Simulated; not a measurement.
Tb2PbF: relaxation step by step

Recipe of this trial structure of Tb2PbF: random cell by space group and Wyckoff sites (I4/mmm, No. 139). Lengths were set from tabulated atomic sizes, so they are only a guess.

```xyz
4
Lattice="-3.1212 3.1212 2.7702 3.1212 -3.1212 2.7702 3.1212 3.1212 -2.7702" Properties=species:S:1:pos:R:3 pbc="T T T"
Tb    0.0000    3.1212    0.0000
Tb    3.1212    0.0000    0.0000
Pb    0.0000    0.0000    2.7702
F     0.0000    0.0000    0.0000
```

Method: DFT PBE, scalar-relativistic, plane waves, PAW, and for the lanthanide a 4f-in-core norm-conserving potential. Cutoff 690 eV, Gaussian smearing, Γ-centred meshes. Cell and atoms relax first on a coarse mesh and then on a finer one. In between, the cell is made exact in the group found at 0.06 Å. In metals the finer mesh still leaves noise of several meV/atom or more. The steps can't lower the symmetry of their start. No spin polarisation.

Steps on the 4×4×4 mesh (4 atoms, 9 steps). The free energy counts from the last step; the plane-wave basis is renewed at times, which shifts energy and pressure.

```tsv
step	ΔF (meV/atom)	V (Å³/atom)	P (GPa)
1	345.3	26.99	0.69
2	193.7	26.92	0.70
3	92.8	26.87	1.55
4	39.5	27.53	0.94
5	15.0	28.17	0.49
6	10.8	28.72	-0.02
7	2.2	28.72	0.35
8	0.0	29.15	0.10
9	0.0	29.15	0.10
```

The relaxed structure, after a last relaxation on the converged mesh:

```cif
data_structure
_symmetry_space_group_name_H-M 'P 1'
_symmetry_Int_Tables_number 1
_cell_length_a 5.3664
_cell_length_b 5.3664
_cell_length_c 5.3664
_cell_angle_alpha 114.395
_cell_angle_beta 114.395
_cell_angle_gamma 100.018
_cell_volume 116.60
loop_
_atom_site_label
_atom_site_type_symbol
_atom_site_fract_x
_atom_site_fract_y
_atom_site_fract_z
_atom_site_occupancy
Tb1 Tb 0.50000 0.00000 0.50000 1
Tb2 Tb 0.00000 0.50000 0.50000 1
Pb1 Pb 0.50000 0.50000 0.00000 1
F1 F 0.00000 0.00000 0.00000 1
```

The symmetry stays I4/mmm (No. 139). The volume per atom grows by 8.0 %, from 27.0 to 29.2 Å³. The shortest distance goes from 2.77 Å (Pb–F and Tb–Tb) to 2.91 Å (Tb–F and Tb–Pb). The ratio c/a of the conventional cell changes by a factor of 1.34. The energy falls by about 0.36 eV/atom (the start's value is from the coarse mesh). Tb is surrounded by 2 F at 2.91 Å, 2 Pb at 2.91 Å, 2 Tb at 3.45 Å and 4 Tb at 4.11 Å; around Pb lie 4 Tb at 2.91 Å and 2 F at 3.45 Å; F has 4 Tb at 2.91 Å and 2 Pb at 3.45 Å.

For Tb2PbF, the volume per atom is 29.15 Å³, the density is 7.75 g/cm³ and the formation energy is −0.81 eV/atom. The gap on the 12×12×12 mesh of the 4-atom cell is 0 eV (a metal).

Energies over the elements count from the elements' standard structures at the same level (F₂ as a molecule), with no fitted energy shifts.

The last run used Gaussian smearing of 0.10 eV. These runs have no spin–orbit coupling, which can matter for Pb. An odd number of valence electrons (the lanthanide is held trivalent, its 4f shell in the core) allows no gap without spin; another valence of the lanthanide, a larger cell or a magnetic state could open one. Symmetry constrained the relaxation, so the result can be a saddle point. In all, the 3 runs took 3.6 min on 1 thread of Intel(R) Xeon(R) Processor @ 2.70GHz, with other jobs on the host. Another cell of Tb2PbF relaxed alike, in P4/mmm, lies 186 meV/atom lower, so this cell isn't the stable form at this level.

The lanthanide is trivalent by construction, without f bands, f moments or other valences. The reference runs of the other elements, and any phases without the lanthanide, used 420 eV, which shifts energies against them by under 10 meV/atom. The lanthanide's reference is the lowest of its hcp, dhcp and fcc cells.
